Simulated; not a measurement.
## Field gradients at the nuclei in ZnCu2GeS4

The cell is a computed structure from the Materials Project (it need not be an observed phase), ions relaxed with PBE at fixed cell.

```yaml
crystal:
  lattice:
    - [7.40296, 0.00000, 0.00000]
    - [0.00000, 6.46984, 0.00000]
    - [0.00000, 0.00000, 6.15208]
  atoms:
    - { symbol: Zn, position: [0.50000, 0.15666, 0.99905] }
    - { symbol: Zn, position: [0.00000, 0.84334, 0.49905] }
    - { symbol: Cu, position: [0.74829, 0.32908, 0.50702] }
    - { symbol: Cu, position: [0.25171, 0.32908, 0.50702] }
    - { symbol: Cu, position: [0.75171, 0.67092, 0.00702] }
    - { symbol: Cu, position: [0.24829, 0.67092, 0.00702] }
    - { symbol: Ge, position: [0.50000, 0.83276, 0.49947] }
    - { symbol: Ge, position: [0.00000, 0.16724, 0.99947] }
    - { symbol: S, position: [0.50000, 0.82100, 0.86712] }
    - { symbol: S, position: [0.00000, 0.17900, 0.36712] }
    - { symbol: S, position: [0.50000, 0.16156, 0.37915] }
    - { symbol: S, position: [0.00000, 0.83844, 0.87915] }
    - { symbol: S, position: [0.75465, 0.33997, 0.87508] }
    - { symbol: S, position: [0.24535, 0.33997, 0.87508] }
    - { symbol: S, position: [0.74535, 0.66003, 0.37508] }
    - { symbol: S, position: [0.25465, 0.66003, 0.37508] }
```

Sites (sets of like atoms) are named by element and the number of their first atom in this list.

Method: Kohn–Sham DFT, r2SCAN, plane waves and PAW, scalar-relativistic, 500 eV cutoff, Γ-centred 4×5×5 k-points, Fermi–Dirac smearing 0.02 eV.

V_zz is the principal component of the electric field gradient with the largest magnitude, η = (V_xx − V_yy)/V_zz and C_Q = eQV_zz/h. Directions are in the Cartesian axes of the cell vectors above, for the atom listed; none is given where the gradient is under 0.02 or η is above 0.95.

```json
{"site": "Zn", "first atom": "1", "first shell": "4 S at 2.32–2.35 Å", "V_zz (10²¹ V/m²)": "1.00", "η": "0.52", "direction of V_zz (x, y, z)": "0.00 0.75 -0.66"}
{"site": "Cu", "first atom": "3", "first shell": "4 S at 2.27–2.29 Å", "V_zz (10²¹ V/m²)": "-1.87", "η": "0.66", "direction of V_zz (x, y, z)": "0.45 0.64 0.63"}
{"site": "Ge", "first atom": "7", "first shell": "4 S at 2.25–2.27 Å", "V_zz (10²¹ V/m²)": "0.82", "η": "0.02", "direction of V_zz (x, y, z)": "0.00 0.63 0.77"}
{"site": "S9", "first atom": "9", "first shell": "1 Ge at 2.26 Å, 2 Cu at 2.27 Å, 1 Zn at 2.32 Å", "V_zz (10²¹ V/m²)": "13.11", "η": "0.34", "direction of V_zz (x, y, z)": "0.00 0.01 1.00"}
{"site": "S11", "first atom": "11", "first shell": "1 Ge at 2.25 Å, 2 Cu at 2.27 Å, 1 Zn at 2.34 Å", "V_zz (10²¹ V/m²)": "12.45", "η": "0.46", "direction of V_zz (x, y, z)": "0.00 0.92 -0.39"}
{"site": "S13", "first atom": "13", "first shell": "1 Ge at 2.27 Å, 2 Cu at 2.27–2.29 Å, 1 Zn at 2.35 Å", "V_zz (10²¹ V/m²)": "11.94", "η": "0.27", "direction of V_zz (x, y, z)": "0.83 -0.45 0.32"}
```

At S9, S11 and S13 V_zz points along its one bond to Ge (within 4°) in each case.

With these PAW files V_zz is typically within 2 to 3 % of all-electron values, but misses above 10 % occur on Zn. With a gap of 0.8 eV on this mesh, small gradients can still move by 0.1 × 10²¹ V/m² or more as the k-mesh gets denser.

Time and hardware: the run behind this (16 atoms in its input) needed 2.9 min of wall time on one thread of Intel Xeon Platinum 8488C (Sapphire Rapids). Command: `dft run input.yaml --threads 1 --pin off --max-ram 3072MiB --backend cpu --events-out ev --progress --plain --runs-dir out`. The host was shared with other jobs. The program was a development build.
